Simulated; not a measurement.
**Heating and cooling a random packing of CuAg$_{7}$Ge$_{4}$**

A packing of 24 atoms, thrown in at random and pushed apart as soft spheres with like charges further apart (14 Ag, 2 Cu, 8 Ge) went through Langevin stages in a fixed cell of 18.41 Å³/atom, at one k point, without spin and with a Fermi–Dirac width of kT (0.05 eV at least). Method: DFT PBE, scalar-relativistic, plane waves, PAW.

| thermostat (K) | duration (fs) | friction (1/fs) | cutoff (eV) | mean T (K) | mean P (GPa) | mean square displacement (Å²) |
| --- | --- | --- | --- | --- | --- | --- |
| 1790 | 72 | 0.030 | 320 | 1913 | 8.0 | 0.14 |
| 1790 | 84 | 0.030 | 420 | 1582 | 7.1 | 0.14 |
| 1290 | 90 | 0.030 | 420 | 1294 | 6.4 | 0.10 |
| 720 | 99 | 0.030 | 420 | 649 | 4.8 | 0.05 |
| 300 | 120 | 0.030 | 420 | 342 | 2.4 | 0.05 |

Means run over the second half of a stage; pressure includes the kinetic part; displacements count from the stage's start, the atoms' common shift taken off. In so short a run the atoms moved about a bond length or less in the hot stages, so this is an annealed packing, not a quenched equilibrium liquid.

Cell and atoms were then relaxed on coarser meshes and computed once more: Settings: cutoff 420 eV, Γ-centred mesh 3×3×4 on the computed 24-atom cell, Gaussian smearing of 0.10 eV; no spin polarisation.

Question: What structure is left?

Answer: One draw of many: 17.99 Å³/atom with no gap on the mesh, 0.14 eV/atom above the elements' standard states (static lattices, no corrections for gases) (a random packing after short dynamics, relaxed).

Counting as bonded all pairs within 1.2 times the summed covalent radii:

| atom → neighbour | mean count | mean length (Å) | spread (Å) |
| --- | --- | --- | --- |
| Ag → Ag | 7.29 | 3.01 | 0.14 |
| Ag → Cu | 0.86 | 2.82 | 0.12 |
| Ag → Ge | 3.07 | 2.86 | 0.12 |
| Cu → Ag | 6.00 | 2.82 | 0.12 |
| Cu → Ge | 4.00 | 2.59 | 0.10 |
| Ge → Ag | 5.38 | 2.86 | 0.12 |
| Ge → Cu | 1.00 | 2.59 | 0.10 |
| Ge → Ge | 1.75 | 2.78 | 0.08 |

Angles between all pairs of such bonds at an atom (mean ± spread): 97 ± 34° at Ag, 98 ± 33° at Cu, 99 ± 32° at Ge.

```
Ag Ge Cu
1.0
     7.71989    0.17438    0.29289
     0.15693    7.97284   -0.81292
     0.28125   -0.77945    7.10779
Ag Ge Cu
14 8 2
Direct
  0.13014 0.99663 0.83673
  0.30488 0.43913 0.98300
  0.03469 0.61153 0.31701
  0.63217 0.41032 0.17185
  0.55528 0.70011 0.98138
  0.47270 0.08609 0.05651
  0.67462 0.13917 0.40326
  0.84035 0.93373 0.07121
  0.98052 0.26334 0.14874
  0.83715 0.76716 0.68443
  0.76626 0.17436 0.81621
  0.19975 0.62906 0.68756
  0.53617 0.45625 0.63191
  0.90835 0.53405 0.93559
  0.99004 0.98329 0.43489
  0.14136 0.26998 0.66535
  0.19794 0.79436 0.09078
  0.29727 0.35495 0.33693
  0.87634 0.41156 0.53415
  0.34475 0.00907 0.39003
  0.69798 0.75461 0.32719
  0.48747 0.83804 0.66127
  0.38496 0.66085 0.34803
  0.43243 0.15274 0.71639
```

The final mesh leaves forces up to 0.36 eV/Å and stresses up to 1.1 GPa: the relaxation ran on a coarser mesh, so the cell's shape, its bonds and its energy belong partly to that mesh.

The relaxation stopped before its thresholds.

The k mesh is coarse.

Cost: 6 runs of about 58 core-minutes in all (earlier runs that led there not counted), on Intel Xeon Platinum 8259CL (Skylake/Cascade Lake) (shared hosts).